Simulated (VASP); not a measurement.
**ZnSe (wurtzite), PBEsol single-point calculation: VASP's output and the unnamed code's**

POSCAR

```
Zn Se
 1.0000000000000000
     3.9997796093151670   -0.0000000000285287   -0.0000000000000000
    -1.9998898046328764    3.4639107512201956   -0.0000000000000000
    -0.0000000000000000    0.0000000000000000    6.5694959725439190
 Zn  Se
   2   2
Cartesian
  0.0000000000164713  2.3092738341372869  0.0030575296016901
  1.9998898046658187  1.1546369170543789  3.2878055158736497
  0.0000000000164713  2.3092738341372869  2.4605034601022790
  1.9998898046658187  1.1546369170543789  5.7452514463742386
```

VASP ran with the recommended PBE PAW datasets (36 valence electrons in the cell).

From OUTCAR

```
k-points           NKPTS =     57   k-points in BZ     NKDIM =     57   number of bands    NBANDS=     26

   NELECT =      36.0000    total number of electrons

   dimension x,y,z NGX =    30 NGY =   30 NGZ =   50
   dimension x,y,z NGXF=    60 NGYF=   60 NGZF=  100

  energy-cutoff  :      520.00
  volume of cell :       91.02
      direct lattice vectors                 reciprocal lattice vectors
     3.999779609 -0.000000000  0.000000000     0.250013775  0.144345520  0.000000000
    -1.999889805  3.463910751  0.000000000     0.000000000  0.288691041  0.000000000
     0.000000000  0.000000000  6.569495973     0.000000000  0.000000000  0.152218679

 k-points in reciprocal lattice and weights: KPOINTS created by Atomic Simulation Env
   0.00000000  0.00000000  0.00000000       0.002
   0.08333333  0.00000000  0.00000000       0.010
   0.16666667  0.00000000  0.00000000       0.010
   0.25000000  0.00000000  0.00000000       0.010
   0.33333333  0.00000000  0.00000000       0.010
   0.41666667  0.00000000  0.00000000       0.010
   0.50000000  0.00000000  0.00000000       0.005
   0.08333333  0.08333333  0.00000000       0.010
   ...

 E-fermi :   1.6132

 k-point     1 :       0.0000    0.0000    0.0000
  band No.  band energies     occupation
      1     -11.8023      2.00000
      2     -11.0043      2.00000
      3      -5.0609      2.00000
      4      -5.0500      2.00000
      5      -5.0500      2.00000
      6      -4.9854      2.00000
      7      -4.9854      2.00000
      8      -4.7196      2.00000
      9      -4.7196      2.00000
     10      -4.6675      2.00000
     11      -4.6675      2.00000
     12      -4.5390      2.00000
     13      -3.8058      2.00000
     14       0.6085      2.00000
     15       0.6085      2.00000
     16       1.4260      2.00000
     17       1.5171      2.00000
     18       1.5171      2.00000
     19       2.7332      0.00000
     20       3.7620      0.00000
     21       7.1366      0.00000
     22       7.1366      0.00000
     23       7.4118      0.00000
     24       8.5788      0.00000
     25       8.5788      0.00000
     26      10.4802      0.00000

 k-point     2 :       0.0833    0.0000    0.0000
  band No.  band energies     occupation
      1     -11.7612      2.00000
      2     -10.9809      2.00000
      3      -5.0565      2.00000
      4      -5.0479      2.00000
      5      -5.0429      2.00000
      6      -4.9810      2.00000
      7      -4.9753      2.00000
      8      -4.7240      2.00000
      9      -4.7201      2.00000
     10      -4.6822      2.00000
     11      -4.6661      2.00000
     12      -4.5276      2.00000
     13      -3.7463      2.00000
     14       0.1700      2.00000
     15       0.4936      2.00000
     16       0.8878      2.00000
     17       1.3662      2.00000
     18       1.4558      2.00000
     19       3.3156      0.00000
     20       4.1862      0.00000
     21       6.8923      0.00000
     22       7.2721      0.00000
     23       7.5476      0.00000
     24       8.4328      0.00000
     25       8.8025      0.00000
     26      10.0569      0.00000

 k-point     3 :       0.1667    0.0000    0.0000
  band No.  band energies     occupation
      1     -11.6438      2.00000
      2     -10.9179      2.00000
      3      -5.0531      2.00000
      4      -5.0321      2.00000
      5      -5.0244      2.00000
      6      -4.9641      2.00000
      7      -4.9471      2.00000
      8      -4.7361      2.00000
      9      -4.7194      2.00000
     10      -4.7066      2.00000
     11      -4.6624      2.00000
     12      -4.5055      2.00000
     13      -3.5839      2.00000
     14      -0.7025      2.00000
     15      -0.0677      2.00000
     16       0.2109      2.00000
     17       1.1715      2.00000
     18       1.2845      2.00000
     19       4.1006      0.00000
     20       4.8360      0.00000
     21       6.6658      0.00000
     22       7.5855      0.00000
     23       7.6295      0.00000
     24       8.4958      0.00000
     25       9.2125      0.00000
     26       9.4146      0.00000

 ...

  Total       -0.4697625     -0.4697625     -0.4595790     -0.0000000     -0.0000000      0.0000000
  in kB       -8.2690211     -8.2690211     -8.0897658     -0.0000000     -0.0000000      0.0000000
  external PRESSURE =      -8.2092693 kB  Pullay stress =       0.0000000 kB

 POSITION                                       TOTAL-FORCE (eV/Angst)
 -----------------------------------------------------------------------------------
      0.00000      2.30927      0.00306        -0.000000     -0.000000     -0.003242
      1.99989      1.15464      3.28781         0.000000      0.000000     -0.003242
      0.00000      2.30927      2.46050         0.000000     -0.000000      0.003242
      1.99989      1.15464      5.74525        -0.000000      0.000000      0.003242
 -----------------------------------------------------------------------------------
    total drift:                               -0.000000     -0.000000      0.000036

  FREE ENERGIE OF THE ION-ELECTRON SYSTEM (eV)
  ---------------------------------------------------
  free  energy   TOTEN  =       -13.5279862481 eV

  energy  without entropy=      -13.5279862481  energy(sigma->0) =      -13.52798625
```

Datasets and cutoffs are each program's own. VASP's cell holds 36 valence electrons and the unnamed code's 56. The unnamed code's stress includes a Pulay correction; VASP's doesn't.

Task: What does the unnamed code give for the same cell and level of theory?

Result: gap between bands v and c 1.21 eV; least direct gap 1.21 eV; pressure -1.1 GPa.

The unnamed code printed

```
SCF 1 converged in 7 iterations: F = -17412.888173 eV  dr2 = 6.56e-8
  greatest PAW one-centre occupation: 1.000 electrons in one spin orbital (limit 2), on the Se atom at site 3 (counted from 0), in its partial waves of l = 2
NSCF: frozen V_eff on 6 k-points
SCF converged after 7 iterations
Free energy (F): -17412.888173 eV
Harris-Foulkes:  -17412.888173 eV  (|F-HF|=8.16e-8)
Internal energy: -17412.888173 eV  (E = F + TS)
E sigma→0 (E₀):  -17412.888173 eV
Fermi energy:    6.675907 eV
--- Per-component energies (eV) ---
  E_band       = -772.040901
  E_kinetic    = 500.019992
  E_local      = -8803.920266  (includes V_loc(G=0)·N_el)
  E_nonlocal   = 45.633104
  E_hartree    = 4072.296097
  E_xc         = -477.788680
  E_vxc        = -300.949598  (∫ρ·V_xc dr)
  E_paw        = -7318.027101  (= ΣΔE_a)
  E_vpaw       = -357.432307  (= ΣTr[D̂ρ^β])
  E_aug_tail   = -0.001816  (compensation charges beyond the density's cutoff)
  E_ewald      = -5434.711114
  E_core_change = 3.611611  (= ΣΔE_core)
  E_smearing   = -0.000000  (= −TS)
  E_closure    = 0.000000  (closes the sum)
  Σ components = -17412.888173   (vs F -17412.888173, Δ=0.00e0)
--- Forces (eV/Å), atoms counted from 1 ---
  atom   1  Zn    -0.00000000    -0.00000000    -0.00396048
  atom   2  Zn     0.00000000     0.00000000    -0.00396048
  atom   3  Se    -0.00000000    -0.00000000     0.00397252
  atom   4  Se     0.00000000     0.00000000     0.00397252
  max |Σ_I F_I| component: 2.41e-5 eV/Å
--- Stress (GPa, compression-positive) ---
       -1.086297      -0.000000       0.000000
       -0.000000      -1.086297       0.000000
        0.000000       0.000000      -1.072185
  P = ⅓ Tr σ = -1.0816 GPa (-10.816 kbar)
--- Band table (eV; the first three rows and the last of 57) ---
  k-point 0: bands = ["-40.2590", "-40.2590", "-40.2572", "-40.2572", "-40.2571", "-40.2571", "-40.2529", "-40.2529", "-40.2528", "-40.2528", "-6.6450", "-5.8482", "0.0982", "0.1090", "0.1090", "0.1736", "0.1736", "0.4395", "0.4395", "0.4913", "0.4913", "0.6196", "1.3610", "5.7694", "5.7694", "6.5850", "6.6759", "6.6759", "7.8891", "8.9251", "12.3098", "12.3098", "12.5843"]
  k-point 1: bands = ["-40.2590", "-40.2590", "-40.2572", "-40.2572", "-40.2571", "-40.2571", "-40.2529", "-40.2529", "-40.2528", "-40.2528", "-6.5429", "-5.9824", "0.0985", "0.1158", "0.1158", "0.1613", "0.1613", "0.3310", "0.4491", "0.4491", "0.4859", "0.4859", "2.1165", "5.2526", "5.8896", "5.8896", "6.5284", "6.5284", "8.9894", "9.0782", "12.2913", "12.4283", "12.4283"]
  k-point 2: bands = ["-40.2590", "-40.2590", "-40.2571", "-40.2571", "-40.2571", "-40.2571", "-40.2528", "-40.2528", "-40.2528", "-40.2528", "-6.2783", "-6.2783", "0.1358", "0.1358", "0.1358", "0.1358", "0.1404", "0.1404", "0.4695", "0.4695", "0.4695", "0.4695", "3.5473", "3.5473", "6.1955", "6.1955", "6.1955", "6.1955", "9.3951", "9.3951", "12.8184", "12.8184", "12.8184"]
  k-point 56: bands = ["-40.2588", "-40.2588", "-40.2571", "-40.2571", "-40.2571", "-40.2571", "-40.2527", "-40.2527", "-40.2527", "-40.2527", "-5.6330", "-5.6330", "0.2169", "0.2169", "0.2362", "0.2362", "0.3990", "0.3990", "0.4394", "0.4394", "0.7187", "0.7187", "1.7989", "1.7989", "3.6201", "3.6201", "5.3212", "5.3212", "10.3621", "10.3621", "12.5356", "12.5356", "13.6343"]
```

Timing: the PBEsol single point behind this (4 atoms in its input) needed 2.3 min of wall time on one MPI rank of Intel Xeon Platinum 8488C. The command was `mpirun -np 1 vasp_std`. The host was shared, so the time is rough.
